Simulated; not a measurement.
The calculation used DFT PBE, scalar-relativistic, plane waves, PAW. Settings: cutoff 420 eV, Γ-centred meshes spaced at most about 0.3 Å⁻¹, and about 0.25 Å⁻¹ or finer for metals (2π included), Gaussian smearing. No spin polarisation.

All energies are static (0 K, no zero-point motion).

Two forms of RbSi2 were relaxed alike.

A.

```
CELL_PARAMETERS angstrom
3.97023 0.00000 0.00000
-1.98511 3.43832 0.00000
0.00000 0.00000 6.05187
ATOMIC_POSITIONS crystal
Rb 0.00000 0.00000 0.00000
Si 0.33333 0.66667 0.44905
Si 0.66667 0.33333 0.55095
```

B.

```
CELL_PARAMETERS angstrom
-2.41337 2.41337 7.05399
2.41337 -2.41337 7.05399
2.41337 2.41337 -7.05399
ATOMIC_POSITIONS crystal
Rb 0.00000 0.00000 0.00000
Rb 0.75000 0.25000 0.50000
Si 0.41493 0.41493 0.00000
Si 0.16493 0.66493 0.50000
Si 0.33507 0.83507 0.50000
Si 0.58507 0.58507 0.00000
```

Task: Which is lower in energy, and by how much?

Result: A is lower, by 0.31 eV/atom. A has space group P-3m1 (No. 164), 27.5 Å³/atom and no gap on its mesh; B has the ThSi2 type, space group I4_1/amd (No. 141), 27.4 Å³/atom and no gap. Counting Si atoms around Rb (those within 1.25 times the shortest such distance or 1.15 times the sum of covalent radii; a plus sign parts nearer from farther groups), A has Rb 6+6 and B has Rb 12. A holds Si–Si nets (shortest 2.37 Å); B holds Si–Si pairs (shortest 2.40 Å). Even the lower one lies +0.06 eV/atom against the reference forms of the elements (uncorrected), so neither is stable at this level. Both come from invented guesses. Shaken at random and relaxed again, A came back. Checks on A: no imaginary mode on a 2×2×1 q mesh.

Cells without such a test can be saddle points.
